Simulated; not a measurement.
Notes on SbI₃Cl₈

```
CELL_PARAMETERS angstrom
6.98007 -0.09209 -0.22855
0.93403 7.09210 -0.06614
0.70715 0.03247 7.88310
ATOMIC_POSITIONS crystal
Cl 0.50197 0.25083 0.92479
Cl 0.50866 0.74748 0.08770
Cl 0.82801 0.22594 0.49060
Cl 0.14899 0.77319 0.50206
Cl 0.72179 0.71218 0.44183
Cl 0.29778 0.27903 0.56544
Sb 0.99098 0.49813 0.51272
I 0.98838 0.99036 0.00972
I 0.66809 0.24376 0.19555
I 0.33014 0.76624 0.83759
Cl 0.11895 0.44991 0.19814
Cl 0.88556 0.51977 0.78193
```

Single point with revPBE, no spin polarisation. Cutoff 420 eV, PAW datasets, 3×3×3 (shifted by 0.5, 0, 0.5 steps) k mesh, fermi-dirac filling (width 0.1 eV).

**Stress.** The pressure is 2.5 GPa (compression positive), so with the atoms held at these fractions the cell would first expand; the forces are large, so a full relaxation may end otherwise. The principal stresses 0.4, 2.4, 4.7 GPa differ, so its shape would change too.
**Charges.** Bader charges in e: Sb +2.19, I +0.12 to +0.60, Cl -0.50 to -0.31. In the mean Sb gives up most and Cl takes most.
**Electronic structure.** The gap on the k mesh is 1.08 eV; the mesh may miss the band edges, so the true gap of this level can be smaller.
**Forces.** The largest is on Sb7: 3.74 eV/Å, components (1.93, -0.60, -3.15). It makes 162° with the line to a nearest neighbour, Cl12 at 2.21 Å, pointing away from it.

Origin: a strained cell with displaced atoms, so it need not be a known compound. Caveats: an odd or shifted mesh can miss the band edges, so this level's true gap may be smaller; no spin-orbit coupling, which can shift this gap by tenths of an eV; atoms or cell far from equilibrium; forces of this functional can be a tenth off on these datasets.

Cost: the run behind this (12 atoms in its input) needed 87 s on 2 threads (processor not recorded). The program was a development build.
